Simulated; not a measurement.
How settings move the G0W0 gap of KH (wurtzite)

KH built on the wurtzite prototype (it has left that coordination), relaxed with r2SCAN; one-shot G0W0 without spin-orbit coupling. Note: simulated data, non-magnetic, for a generated structure that need not be the stable one. The cell started from the wurtzite prototype, but the relaxation took it to the higher symmetry P6_3/mmc (No. 194), so the name no longer describes it.

```
CELL_PARAMETERS angstrom
4.73721 0.00000 0.00000
-2.36860 4.10254 0.00000
0.00000 0.00000 5.62355
ATOMIC_POSITIONS crystal
K 0.33333 0.66667 0.93750
K 0.66667 0.33333 0.43750
H 0.33333 0.66667 0.43750
H 0.66667 0.33333 0.93750
```

Gaps are read over the mesh points alone. G0W0 here is at a finite number of bands, screening cutoff and k mesh, not at the basis limit.
```csv
start,potentials,frequency model,mesh,empty bands,screening cutoff (eV),Kohn-Sham gap (eV),G0W0 gap (eV),rough cost
PBE,PAW,contour deformation,6×6×2,177,80,3.49,5.63,2.1 core-minutes
PBE,PAW,contour deformation,6×6×2,411,140,3.49,5.72,14 core-minutes
HSE06,PAW,contour deformation,6×6×2,411,140,4.46,6.38,30 core-minutes
LDA,PAW,contour deformation,6×6×2,411,140,3.14,5.53,13 core-minutes
```

G0W0 moves the gap on the mesh from 3.49 eV (PBE) to 5.72 eV (H to M). Renormalisation factors Z lie between 0.72 and 0.83.

Raising bands and cutoff together moves the gap by +0.09 eV (80 to 140 eV); the last step is still large, so the basis limit isn't reached. Starting from HSE06 (4.46 eV against PBE's 3.49 eV) gives 6.38 eV, +0.66 eV from G0W0@PBE at the same screening cutoff. Starting from LDA (3.14 eV against PBE's 3.49 eV) gives 5.53 eV, -0.19 eV from G0W0@PBE at the same screening cutoff.

Hardware for the timed runs behind this: 2 threads of Arm Neoverse V1. The hosts were shared with other jobs. The program was a development build.
